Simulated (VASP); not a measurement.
# Settings for AlCo: energy at fixed spin moment

AlCo, Pm-3m (no. 221), 2 atoms in the cell. LDA, fixed spin moment; PAW potentials Co, Al (LDA set). VASP 6.6.1.

Wanted: energies at fixed moments within 2 meV/atom; moment left free within 0.06 muB per cell.

POSCAR:
```
AlCo
1.0
    2.8194032100      0.0000000000      0.0000000000
    0.0000000000      2.8194032100      0.0000000000
    0.0000000000      0.0000000000      2.8194032100
Co Al
1 1
Direct
    0.5000000000      0.5000000000      0.5000000000
    0.0000000000      0.0000000000      0.0000000000
```

The series start from Electronic algorithm: Normal; Cutoff (eV): 400; Smearing: MP 0.1; k-point spacing (1/Å): 0.24. Each series keeps the choices made before it, and each single choice may use up half of a tolerance. Times cover all steps of a run.

## Electronic algorithm

| Electronic algorithm | Energies at fixed moments, largest deviation (meV/atom) | Moment left free (muB per cell) |
|---|---|---|
| Normal | 0.0 | 0.000 |
| Fast | 0.0 | 0.000 |

Chosen: Normal.

## Cutoff (eV)

| Cutoff (eV) | Energies at fixed moments, largest deviation (meV/atom) | Moment left free (muB per cell) |
|---|---|---|
| 300 | 1.5 | 0.000 |
| 350 | 1.3 | 0.000 |
| 400 | 0.4 | 0.000 |
| 450 | 0.1 | 0.000 |
| 520 | 0.0 | 0.000 |
| 600 (reference) | 0.0 | 0.000 |

Chosen: 400, the loosest value from which every tighter one stays within half of the tolerance.

## Smearing

| Smearing | Energies at fixed moments, largest deviation (meV/atom) | Moment left free (muB per cell) |
|---|---|---|
| MP 0.2 | 6.1 | 0.001 |
| MP 0.1 | 6.1 | 0.000 |
| MP 0.05 | 6.0 | 0.000 |
| tetrahedron (reference) | 0.0 | 0.001 |

Chosen: tetrahedron; the one before it in the list is off by more than half of the tolerance.

## k-point spacing (1/Å)

| k-point spacing (1/Å) | Energies at fixed moments, largest deviation (meV/atom) | Moment left free (muB per cell) | Time (s) |
|---|---|---|---|
| 0.4 | 14.0 | 0.000 | 15 |
| 0.3 | 11.6 | 0.000 | 19 |
| 0.24 | 5.4 | 0.001 | 27 |
| 0.19 | 1.1 | 0.000 | 34 |
| 0.15 | 0.7 | 0.000 | 47 |
| 0.12 (reference) | 0.0 | 0.000 | 80 |

Chosen: 0.15.

## All choices together

| Input | Energies at fixed moments, largest deviation (meV/atom) | Moment left free (muB per cell) |
|---|---|---|
| default cutoff, precision and threshold on a coarse mesh (naive) | 40.5 | 0.007 |
| chosen settings | 1.1 | 0.000 |
| reference settings throughout | 0.0 | 0.000 |

The tolerance is met.

Values of the reference run: Energies at fixed moments: 0, 54.01, 167.4, 365.5, 733.2, 1229 meV/atom, against the smallest moment.

## The input

INCAR.step1:
```
SYSTEM = AlCo
PREC = Accurate ; ENCUT = 400
EDIFF = 1E-7 ; NELM = 200
ALGO = Normal ; ISMEAR = -5
SIGMA = 0.05 ; LREAL = .False.
LASPH = .True. ; LMAXMIX = 4
LORBIT = 11 ; LWAVE = .False.
LCHARG = .False. ; GGA = CA
VOSKOWN = 1 ; ISPIN = 2
ISIF = 2 ; NUPDOWN = 0.0
MAGMOM = 0 0
```

INCAR.step2, as INCAR.step1 but for:
```
- NUPDOWN = 0.0
- MAGMOM = 0 0
+ NUPDOWN = 0.52
+ MAGMOM = 0.52 0
```

INCAR.step3 to INCAR.step6 change the same tags again: MAGMOM = 1.04 0, 1.56 0, 2.08 0, 2.6 0; NUPDOWN = 1.04, 1.56, 2.08, 2.6.

INCAR.step7, as INCAR.step6 but for:
```
- NUPDOWN = 2.6
```

KPOINTS:
```
Automatic mesh
0
Gamma
  15 15 15
  0 0 0
```

Commands (each step's output is kept before the next begins):
```
cat potpaw_LDA.64/Co/POTCAR potpaw_LDA.64/Al/POTCAR > POTCAR
cp INCAR.step1 INCAR
mpirun -np 4 vasp_std > vasp.out
rm WAVECAR CHG
cp INCAR.step2 INCAR
mpirun -np 4 vasp_std > vasp.out
rm WAVECAR CHG
cp INCAR.step3 INCAR
mpirun -np 4 vasp_std > vasp.out
rm WAVECAR CHG
cp INCAR.step4 INCAR
mpirun -np 4 vasp_std > vasp.out
rm WAVECAR CHG
cp INCAR.step5 INCAR
mpirun -np 4 vasp_std > vasp.out
rm WAVECAR CHG
cp INCAR.step6 INCAR
mpirun -np 4 vasp_std > vasp.out
rm WAVECAR CHG
cp INCAR.step7 INCAR
mpirun -np 4 vasp_std > vasp.out
```

Limits: Only the total moment is fixed, so points can lie on different arrangements of the site moments; smearing was compared on the starting mesh, so part of its differences there is mesh error.

The chosen input took VASP 6.6.1 47 s on 4 cores (Intel Xeon 6975P-C (Granite Rapids)), a shared host.
